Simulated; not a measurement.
## Sn4Ge3 under compression: one row to predict

It was reached by relaxing an invented guess, and it needn't be the stable form of this composition.

Method: DFT PBE, scalar-relativistic, plane waves, PAW. Cutoff 420 eV, Γ-centred 12×12×12 mesh (7-atom cell), Gaussian smearing of 0.10 eV, no spin polarisation.

```cif
data_structure
_symmetry_space_group_name_H-M 'R-3m:H'
_symmetry_Int_Tables_number 166
_cell_length_a 4.1393
_cell_length_b 4.1393
_cell_length_c 35.6601
_cell_angle_alpha 90.000
_cell_angle_beta 90.000
_cell_angle_gamma 120.000
_cell_volume 529.12
loop_
_atom_site_label
_atom_site_type_symbol
_atom_site_symmetry_multiplicity
_atom_site_Wyckoff_symbol
_atom_site_fract_x
_atom_site_fract_y
_atom_site_fract_z
_atom_site_occupancy
Sn1 Sn 6 c 0.33333 0.66667 0.80361 1
Sn2 Sn 6 c 0.00000 0.00000 0.71256 1
Ge1 Ge 6 c 0.66667 0.33333 0.76059 1
Ge2 Ge 3 a 0.00000 0.00000 0.00000 1
```

The cell was set to several volumes, with shape and atoms relaxed at each where symmetry leaves them free. Pressure is positive in compression, and energies count from the lowest row. No row has a gap on its mesh.

```tsv
row	V (Å³/atom)	P (GPa)	ΔE (meV/atom)
1	22.173	9.18	75.8
2	22.929	6.23	39.7
3	23.685	?	?
4	24.440	1.68	3.7
5	25.196	-0.04	0.0
6	25.952	-1.48	3.7
7	26.708	-2.65	13.6
8	27.716	-3.88	34.4
```

Problem. Find B = −V·ΔP/ΔV from rows 4 and 6 and from rows 1 and 2, and from the two its slope B′ and its value B0 at zero pressure.

Solution. Rows 4 and 6 give −(24.440 + 25.952)/2 × (-1.48 − (1.68))/(25.952 − 24.440) = 52.7 GPa at a mean pressure of 0.10 GPa. Rows 1 and 2 give −(22.173 + 22.929)/2 × (6.23 − (9.18))/(22.929 − 22.173) = 88.0 GPa at a mean pressure of 7.71 GPa. So B′ = (88.0 − 52.7)/(7.71 − (0.10)) = 4.64 and B0 = 52.7 − 4.64 × (0.10) = 52.2 GPa. A third-order Birch–Murnaghan fit to all the energies gives B0 = 52.3 GPa and B′ = 5.2.

Problem. Estimate the pressure and energy of row 3.

Solution. From row 5, V0 = 25.196 × (1 + (-0.04)/52.2) = 25.177 Å³/atom. Murnaghan's form P = (B0/B′)·[(V0/V)^B′ − 1] gives (52.2/4.64) × [(25.177/23.685)^4.64 − 1] = 3.69 GPa; the computed pressure is 3.75 GPa, so the estimate is off by -0.06 GPa. The work of compression from row 4, with the mean of the two pressures, gives ΔE = 3.7 + (3.69 + 1.68)/2 × (24.440 − 23.685)/160.2 × 1000 = 16.4 meV/atom (1 eV/Å³ = 160.2 GPa); the computed value is 16.3 meV/atom.

All volumes keep the k mesh of the relaxed cell. A later test with randomly moved atoms came back to the same energy, though modes that don't fit the test's cell weren't probed.

Wall-clock times with 7 atoms in the input, where recorded: PBE cell relaxation (2 runs), 21 s to 3.9 min each; PBE fixed-volume relaxation (7 runs), 2.7 to 4.3 min each. They ran on one thread of AMD EPYC 9R45 (Zen 5). Launch command: `dft run input.yaml --threads 1 --pin off --max-ram 2560MiB --backend cpu --events-out ev --progress --plain --runs-dir out`. Each time covers all that its run computed. The hosts were shared, so the times are rough. The program was a development build.
